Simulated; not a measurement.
Computed with DFT PBE, scalar-relativistic, plane waves, PAW. Settings: cutoff 420 eV, Γ-centred meshes spaced at most about 0.3 Å⁻¹, and about 0.25 Å⁻¹ or finer for metals (2π included), Gaussian smearing. No spin polarisation.

These are static total energies at zero pressure.

Problem. Which of these relaxed structures of MgCdF4 is the lowest in energy?
1. Space group P-43m (No. 215), cubic, a = 4.653 Å. Mg is surrounded by 4 F at 1.89 Å; Cd is surrounded by 4 F at 2.14 Å; F has 1 Mg at 1.89 Å and 1 Cd at 2.14 Å.
2. Space group P6/mmm (No. 191), hexagonal, a = 3.802 Å, c = 5.585 Å. Around Mg lie 12 F at 2.57 Å and 2 Cd at 2.79 Å; around Cd lie 12 F at 2.63 Å and 2 Mg at 2.79 Å; F is surrounded by 3 F at 2.20 Å, 3 Mg at 2.57 Å, 3 Cd at 2.63 Å, 1 F at 2.69 Å and 1 F at 2.90 Å.

Solution. 1. The other, cell 2, lies 0.89 eV/atom higher. Counting F atoms around Cd and Mg (those within 1.25 times the shortest such distance or 1.15 times the sum of covalent radii; the shortest distance is added where it is long for a bond): cell 1 has Mg 4, Cd 4; cell 2 has Mg 12 from 2.6 Å, Cd 12 from 2.6 Å. Both come from invented guesses.

Cells relaxed within their symmetry can be saddle points. Some candidate types were left out of the draw beforehand, so a known form may be missing.
